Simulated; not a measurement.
Input and command of a calculation (plane waves; scalar-relativistic PAW potentials unless the input names others):

```yaml
crystal:
  lattice:
    - [3.999681192, 0.0, 0.0]
    - [-1.999840596, 3.4638255193, 0.0]
    - [0.0, 0.0, 8.0448190719]
  atoms:
    - { symbol: "Y", position: [0.3333333333, 0.6666666667, 0.75] }
    - { symbol: "Y", position: [0.6666666667, 0.3333333333, 0.25] }
    - { symbol: Se, position: [0.0, 0.0, 0.5] }
    - { symbol: Se, position: [0.0, 0.0, 0.0] }
    - { symbol: F, position: [0.6666666667, 0.3333333333, 0.75] }
    - { symbol: F, position: [0.3333333333, 0.6666666667, 0.25] }
basis:
  ecutwfc: 420
kpoints:
  mp_grid: { grid: [12, 12, 4] }
hamiltonian:
  xc: pbe
scf:
  occupations: { method: gaussian, width: 0.02 }
  convergence: { dr2_threshold: 1.0e-20 }
  max_iter: 50
output:
  forces: true
  eigenvalues: true
  stress: true
```

```bash
dft run input.yaml --threads 1 --pin off --max-ram 2560MiB --backend cpu --events-out ev --progress --plain --runs-dir out
```

Abridged log:
```
Basis set: ecut = 420 eV, 2163 PW (Γ), exchange–correlation on 54×54×108 points (8 copies of the dense FFT grid, shifted against one another)
Bands: 41, of which v1, the nominal top of the filled ones, is band 34 counted from 1 (33 counted from 0)
Symmetry: 24 space group operations
k-points: 57 of 576
SCF iter   1: F=—  HF=-20263.646385 eV  |F-HF|=—  |Δ(HF+E_count)|=         —  Δρ=1.99e-3  dr2=3.32e-3  ethr=1.77e-3  ⟨swp⟩=6.2  Hψ=9071  notcnv=0
SCF iter   2: F=—  HF=-20263.647305 eV  |F-HF|=—  |Δ(HF+E_count)|=   9.19e-4  Δρ=1.21e-3  dr2=1.25e-3  ethr=4.88e-6  ⟨swp⟩=2.0  Hψ=4057  notcnv=0  defer=47
SCF iter   3: F=—  HF=-20263.647967 eV  |F-HF|=—  |Δ(HF+E_count)|=   6.62e-4  Δρ=6.26e-4  dr2=3.50e-4  ethr=1.84e-6  ⟨swp⟩=2.0  Hψ=3753  notcnv=0  defer=11
automatic band count: iteration 3 solves 40 bands in place of 41: the levels show a gap, and the empty bands left out lie too high to hold charge; the band table lists the bands solved (type scf.n_extra_bands for more)
SCF iter   4: F=—  HF=-20263.647873 eV  |F-HF|=—  |Δ(HF+E_count)|=   9.34e-5  Δρ=1.29e-4  dr2=1.27e-5  ethr=5.15e-7  ⟨swp⟩=2.0  Hψ=3473  notcnv=0  defer=11
SCF iter   5: F=—  HF=-20263.648005 eV  |F-HF|=—  |Δ(HF+E_count)|=   1.32e-4  Δρ=2.78e-5  dr2=4.98e-7  ethr=1.86e-8  ⟨swp⟩=2.3  Hψ=3801  notcnv=0  defer=11
SCF iter   6: F=—  HF=-20263.648003 eV  |F-HF|=—  |Δ(HF+E_count)|=   1.50e-6  Δρ=1.33e-5  dr2=1.37e-7  ethr=7.32e-10  ⟨swp⟩=2.0  Hψ=4162  notcnv=0  defer=11
SCF iter   7: F=—  HF=-20263.648003 eV  |F-HF|=—  |Δ(HF+E_count)|=   3.99e-8  Δρ=4.76e-6  dr2=1.69e-8  ethr=2.01e-10  ⟨swp⟩=2.0  Hψ=4162  notcnv=0  defer=11
SCF iter   8: F=—  HF=-20263.648003 eV  |F-HF|=—  |Δ(HF+E_count)|=   1.99e-8  Δρ=1.04e-6  dr2=1.05e-9  ethr=2.48e-11  ⟨swp⟩=3.0  Hψ=4162  notcnv=0  defer=11
   ...
SCF iter  11: F=—  HF=-20263.648003 eV  |F-HF|=—  |Δ(HF+E_count)|=  3.64e-12  Δρ=7.29e-9  dr2=4.84e-14  ethr=9.41e-16 (applied; sched 1.00e-12)  ⟨swp⟩=2.2  Hψ=3233  notcnv=0  defer=56
SCF iter  12: F=—  HF=-20263.648003 eV  |F-HF|=—  |Δ(HF+E_count)|=  3.64e-12  Δρ=1.34e-9  dr2=1.67e-15  ethr=7.12e-17 (applied; sched 1.00e-12)  ⟨swp⟩=2.0  Hψ=2990  notcnv=0  defer=56
SCF iter  13: F=—  HF=-20263.648003 eV  |F-HF|=—  |Δ(HF+E_count)|=  7.28e-12  Δρ=3.38e-10  dr2=8.55e-17  ethr=2.46e-18 (applied; sched 1.00e-12)  ⟨swp⟩=2.0  Hψ=3556  notcnv=0  defer=56
SCF iter  14: F=—  HF=-20263.648003 eV  |F-HF|=—  |Δ(HF+E_count)|=  3.64e-12  Δρ=7.86e-11  dr2=4.39e-18  ethr=9.19e-19 (applied; sched 1.00e-12)  ⟨swp⟩=1.1  Hψ=2227  notcnv=0  defer=56
SCF iter  15: F=—  HF=-20263.648003 eV  |F-HF|=—  |Δ(HF+E_count)|=  3.64e-12  Δρ=1.94e-11  dr2=4.08e-19  ethr=9.19e-19 (applied; sched 1.00e-12)  ⟨swp⟩=1.0  Hψ=2224  notcnv=0  defer=56
SCF iter  16: F=—  HF=-20263.648003 eV  |F-HF|=—  |Δ(HF+E_count)|=    0.00e0  Δρ=7.36e-12  dr2=4.59e-20  ethr=9.19e-19 (applied; sched 1.00e-12)  ⟨swp⟩=1.0  Hψ=2224  notcnv=0  defer=56
SCF iter  17: F=—  HF=-20263.648003 eV  |F-HF|=—  |Δ(HF+E_count)|=  7.28e-12  Δρ=3.83e-12  dr2=1.25e-20  ethr=1.00e-12  ⟨swp⟩=2.7  Hψ=3011  notcnv=0
SCF iter  18: F=-20263.648003 eV  HF=-20263.648003 eV  |F-HF|=7.28e-12  |Δ(HF+E_count)|=  7.28e-12  Δρ=1.88e-12  dr2=3.14e-21  ethr=1.00e-12  ⟨swp⟩=1.0  Hψ=2508  notcnv=0
SCF 1 converged in 18 iterations: F = -20263.648003 eV  dr2 = 3.14e-21
SCF converged after 18 iterations
Free energy (F): -20263.648003 eV
Harris-Foulkes:  -20263.648003 eV  (|F-HF|=7.28e-12)
Internal energy: -20263.648003 eV  (E = F + TS)
E sigma→0 (E₀):  -20263.648003 eV
Fermi energy:    10.566780 eV
--- Forces (eV/Å), atoms counted from 1 ---
  atom   1  Y      0.00000000     0.00000000     0.00000000
  atom   2  Y      0.00000000     0.00000000     0.00000000
  atom   3  Se     0.00000000     0.00000000     0.00000000
  atom   4  Se     0.00000000     0.00000000     0.00000000
  atom   5  F      0.00000000     0.00000000     0.00000000
  atom   6  F      0.00000000     0.00000000     0.00000000
--- Stress (GPa, compression-positive) ---
       -0.009674       0.000000       0.000000
        0.000000      -0.009674       0.000000
        0.000000       0.000000      -0.000035
  P = ⅓ Tr σ = -0.0065 GPa (-0.065 kbar)
```

One setting here is needlessly strict: a threshold far tighter than needed (scf.convergence.dr2_threshold: not typed → 1e-20). It leaves the result as it was and can only cost iterations: the run converged in 18 SCF iterations with an energy at zero smearing within 0.01 meV/atom of the reference's, pressure -0.01 GPa, largest force 0.000 eV/Å, gap on the mesh 1.81 eV. A reference run on usual settings, whose relaxation ended at this geometry, converged, and the end of its own relaxation has pressure -0.01 GPa, largest force 0.000 eV/Å, gap on the mesh 1.81 eV.

Time: 24 s on 1 thread of Arm Neoverse V1, with other jobs on the host, peak memory 0.47 GiB.